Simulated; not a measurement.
**AlGaAs₂: rattling a relaxed structure**

The structure comes from a generated guess, relaxed at this level; another structure or a mixture of phases may lie lower.

All numbers below come from DFT PBE, scalar-relativistic, plane waves, PAW. Cutoff 420 eV; k points 10×10×10 on the computed 4-atom cell (Γ-centred); Gaussian smearing, width 0.10 eV; no spin polarisation.

The cell below (4 atoms, space group P4/mmm (No. 123)) is relaxed within its symmetry.

```cif
data_structure
_symmetry_space_group_name_H-M 'P 1'
_symmetry_Int_Tables_number 1
_cell_length_a 4.8382
_cell_length_b 4.8382
_cell_length_c 5.2109
_cell_angle_alpha 90.000
_cell_angle_beta 90.000
_cell_angle_gamma 90.000
_cell_volume 121.97
loop_
_atom_site_label
_atom_site_type_symbol
_atom_site_fract_x
_atom_site_fract_y
_atom_site_fract_z
_atom_site_occupancy
Al1 Al 0.50000 0.50000 0.50000 1
Ga1 Ga 0.50000 0.50000 0.00000 1
As1 As 0.50000 0.00000 0.50000 1
As2 As 0.00000 0.50000 0.50000 1
```

For the test a repeat of it with 8 atoms (edges 4.84, 5.21, 9.68 Å) was strained at random (σ = 1.5 % a component), the atoms were moved at random (σ = 0.10 Å), and all was relaxed again on a coarse 4×4×2 mesh (in the run’s order of axes) with 0.20 eV smearing, with no symmetry imposed.

Question: Is the structure stable against such a distortion?

Answer: It doesn't return. The energy falls by 536 meV/atom on that mesh, the volume changes by -14.1 %, and the end has space group Pc (No. 7) at a loose tolerance. Relaxed again on a 10×8×4 mesh with 0.10 eV smearing, the new structure lies 527 meV/atom below the first (mesh in the axes of the run's cell; the cell below is made exact in the group named). Space group Pc (No. 7), monoclinic, a = 3.892 Å, b = 4.997 Å, c = 11.190 Å, β = 107.8°. Al is surrounded by 3 As at 2.48–2.55 Å, 1 Ga at 2.57 Å and 1 Ga at 2.96 Å; around Ga lie 3 As at 2.55–2.66 Å, 1 Al at 2.57 Å and 1 Al at 2.96 Å; As on its first site is surrounded by 2 Al at 2.48–2.55 Å, 1 As at 2.52 Å, 1 Ga at 2.66 Å and 1 As at 3.09 Å; As on its second site has 1 As at 2.52 Å, 1 Al at 2.55 Å, 2 Ga at 2.55–2.57 Å and 1 As at 3.09 Å.

```xyz
8
Lattice="3.8916 0.0000 0.0000 0.0000 4.9967 0.0000 -3.4121 0.0000 10.6576" Properties=species:S:1:pos:R:3 pbc="T T T"
Al   -2.3435    1.2540    8.2756
Al   -0.6375    3.7427    2.9467
Ga    0.6788    3.9685    9.0734
Ga    2.3848    1.0283    3.7446
As   -0.3525    2.4098    7.1778
As    1.3535    2.5870    1.8490
As   -1.2799    2.6632   10.1149
As    0.4261    2.3335    4.7861
```

Wall time of the runs, where recorded: PBE single point (8 atoms), 6.6 s; PBE cell relaxation (3 runs, 4 to 8 atoms), 59 s to 5.3 min each. They ran on one thread of Intel Xeon Platinum 8559C (Emerald Rapids). Launch command: `dft run input.yaml --threads 1 --pin off --max-ram 2560MiB --backend cpu --events-out ev --progress --plain --runs-dir out`. Each time covers all that its run computed. The hosts were shared, and the program was a development build.
